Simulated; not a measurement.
Input

```yaml
crystal:
  lattice:
    - [-3.1086793108, 3.1075718754, 1.6555294753]
    - [3.1075718754, -3.1086793108, 1.6555294753]
    - [3.1106651433, 3.1106651433, -1.6575577452]
  atoms:
    - { symbol: Lu, position: [0.999943523, 5.6477e-05, 0.0] }
    - { symbol: Lu, position: [0.750056477, 0.249943523, 0.5] }
hamiltonian:
  xc: rpbe
  pseudopotentials:
    kind: paw
    paw:
      Lu: "pseudopotentials/Lu.paw"
basis:
  ecutwfc: 420
  fft_grid_basis: typed
kpoints:
  mp_grid: { grid: [18, 18, 12], shift: [0, 0, 0] }
magnetization:
  spin_polarized: false
scf:
  occupations: { method: fermi_dirac, width: 0.1 }
```

Output

```
band count auto-derived: 31 (N_el = 50.0; filled up to band 25; 30 by the electrons, moments and atoms)
Engine: dft, x86_64-unknown-linux-gnu
Pseudopotentials: kind: paw
Pseudopotential: Lu, paw, valence charge 25, recommended cutoff 420 eV (normal) 
Functional definition: RPBE
  parameter kappa = 0.804
  parameter beta = 0.06672455060314922
  exchange = rpbe_x(kappa = kappa, mu = beta*pi^2/3)
  correlation = pbe_c(beta = beta)
Crystal: 2 atoms, lattice volume = 64.013 Å³
Basis set: ecut = 420 eV, 1261 PW (Γ)
Bands: 31, of which v1, the nominal top of the filled ones, is band 25 counted from 1 (24 counted from 0)
Symmetry: 4 space group operations
Space group: C2/c (ITA 15), of the structure as read, at distance tolerance 4.0e-5 Å
k-points: 1037 of 3888
Non-local potential: Lu, projectors of the file, l = 0: 3, l = 1: 2, l = 2: 2, l = 3: 3
PAW form: soft (Blöchl's): semilocal exchange-correlation on the pseudo side does not see the compensation charge
PAW frozen core: Lu, regenerated for the run's functional, and the local potential with it (the file was generated under x = pbe(κ = 0.804, μ = 0.2195149727645171), c = pbe(β = 0.06672455060314922))
PAW one-centre angular grid: Lu, 590 points (default); XC on 64 Gauss nodes
Initial density: superposition of atomic densities (neutral atoms: chi_scale 0, normalization atom), corrected by the library's trained network
Initial wavefunctions: pseudopotential atomic-orbital guess
Functional: x = rpbe, c = pbe(β = 0.06672455060314922)
SCF iter   1: F=—  HF=-29488.535271 eV  |F-HF|=—  |Δ(HF+E_count)|=         —  Δρ=3.53e-3  dr2=6.09e-3  ethr=1.77e-3  ⟨swp⟩=5.5  Hψ=134878  notcnv=0
SCF iter   2: F=—  HF=-29488.530669 eV  |F-HF|=—  |Δ(HF+E_count)|=   4.60e-3  Δρ=2.26e-3  dr2=3.28e-3  ethr=1.22e-5  ⟨swp⟩=3.1  Hψ=92003  notcnv=0
SCF iter   3: F=—  HF=-29488.527148 eV  |F-HF|=—  |Δ(HF+E_count)|=   3.52e-3  Δρ=1.63e-3  dr2=1.85e-3  ethr=6.56e-6  ⟨swp⟩=3.0  Hψ=78100  notcnv=0
SCF iter   4: F=—  HF=-29488.527365 eV  |F-HF|=—  |Δ(HF+E_count)|=   2.17e-4  Δρ=6.00e-4  dr2=1.68e-4  ethr=3.69e-6  ⟨swp⟩=2.3  Hψ=63513  notcnv=0
SCF iter   5: F=—  HF=-29488.527167 eV  |F-HF|=—  |Δ(HF+E_count)|=   1.97e-4  Δρ=2.58e-4  dr2=2.11e-5  ethr=3.35e-7  ⟨swp⟩=2.4  Hψ=58608  notcnv=0
SCF iter   6: F=—  HF=-29488.527083 eV  |F-HF|=—  |Δ(HF+E_count)|=   8.38e-5  Δρ=5.90e-5  dr2=1.42e-6  ethr=4.22e-8  ⟨swp⟩=3.0  Hψ=83066  notcnv=0
SCF iter   7: F=—  HF=-29488.527077 eV  |F-HF|=—  |Δ(HF+E_count)|=   5.96e-6  Δρ=1.80e-5  dr2=8.14e-8  ethr=2.00e-10  ⟨swp⟩=3.8  Hψ=169561  notcnv=0
SCF iter   8: F=-29488.527078 eV  HF=-29488.527078 eV  |F-HF|=3.21e-8  |Δ(HF+E_count)|=   7.18e-8  Δρ=3.23e-6  dr2=7.29e-9  ethr=1.63e-10  ⟨swp⟩=3.2  Hψ=84821  notcnv=0
SCF 1 converged in 8 iterations: F = -29488.527078 eV  dr2 = 7.29e-9
SCF converged after 8 iterations
Free energy (F): -29488.527078 eV
Harris-Foulkes:  -29488.527078 eV  (|F-HF|=3.21e-8)
Internal energy: -29488.425562 eV  (E = F + TS)
E sigma→0 (E₀):  -29488.476320 eV
Entropy (-TS):   -0.101516 eV (-50.758 meV/atom)
Fermi energy:    12.394550 eV
--- Per-component energies (eV) ---
  E_band       = -94.269466
  E_kinetic    = 832.239573
  E_local      = -14055.133592  (includes V_loc(G=0)·N_el)
  E_nonlocal   = 1151.914472
  E_hartree    = 5892.053970
  E_xc         = -434.985980
  E_vxc        = -513.382404  (∫ρ·V_xc dr)
  E_paw        = -14773.136218  (= ΣΔE_a)
  E_vpaw       = 705.978316  (= ΣTr[D̂ρ^β])
  E_aug_tail   = 0.000074  (compensation charges beyond the density's cutoff)
  E_ewald      = -8101.054547
  E_core_change = -0.323314  (= ΣΔE_core)
  E_smearing   = -0.101516  (= −TS)
  E_closure    = 0.000000  (closes the sum)
  Σ components = -29488.527078   (vs F -29488.527078, Δ=0.00e0)
```

Command:

```sh
dft run input.yaml --threads 2 --pin off --max-ram 5120MiB --backend cpu --events-out ev --progress --plain --runs-dir out
```

On 2 threads of Intel(R) Xeon(R) 6975P-C (Granite Rapids) (shared host) this took about 28 s of wall time and 56 s of CPU time.
